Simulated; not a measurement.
The cell is NiS₂ (2H monolayer); cell and atoms were relaxed with r2SCAN. The sheet's in-plane cell has a = 3.505 Å, b = 3.505 Å (γ = 120.0°), and its outermost atoms lie 2.11 Å apart along the normal. Around Ni lie 6 S at 2.28 Å; around S lie 1 S at 2.11 Å and 3 Ni at 2.28 Å.

```
Ni S
1.0
     3.50514    0.00000    0.00000
    -1.75257    3.03554    0.00000
     0.00000    0.00000   29.71673
Ni S
1 2
Cartesian
  0.0000 2.0237 9.0000
  1.7526 1.0118 10.0571
  1.7526 1.0118 7.9429
```
The sheet repeats along a and b alone.

The questions ask for values computed with a PAW code on this geometry. Spin-unpolarised throughout. Whether this structure exists isn't addressed.

Question: Is there a gap with PBE, and of what kind?

Answer: With PBE the bands overlap by 0.14 eV (counted from 1, band 15 peaks at Γ and band 16 bottoms out at K): no gap.

Question: What does LDA give for the gap (12×12×1 mesh)?

Answer: LDA gives no gap: the lowest nominally empty band dips 0.16 eV below the top of the last filled one (its bottom at K, the top at Γ), so the cell is a metal or semimetal at this level.

Question: What does r2SCAN give for the gap (12×12×1 mesh)?

Answer: r2SCAN gives no gap: the lowest nominally empty band dips 0.10 eV below the top of the last filled one (its bottom at K, the top at Γ), so the cell is a metal or semimetal at this level.

Time and hardware: 5 timed runs behind this (inputs of 3 atoms) took 6.5 to 28 s of wall time each (median 17 s), on 2 threads of AMD EPYC 7R13 (Zen 3), plus one NVIDIA H100 GPU for 2 of the runs. Of these: LDA single point, 6.5 s on 2 threads; PBE relaxation, 28 s on one NVIDIA H100 GPU, with 2 threads. Each time covers all that its run computed. The hosts were shared, and the program was a development build.
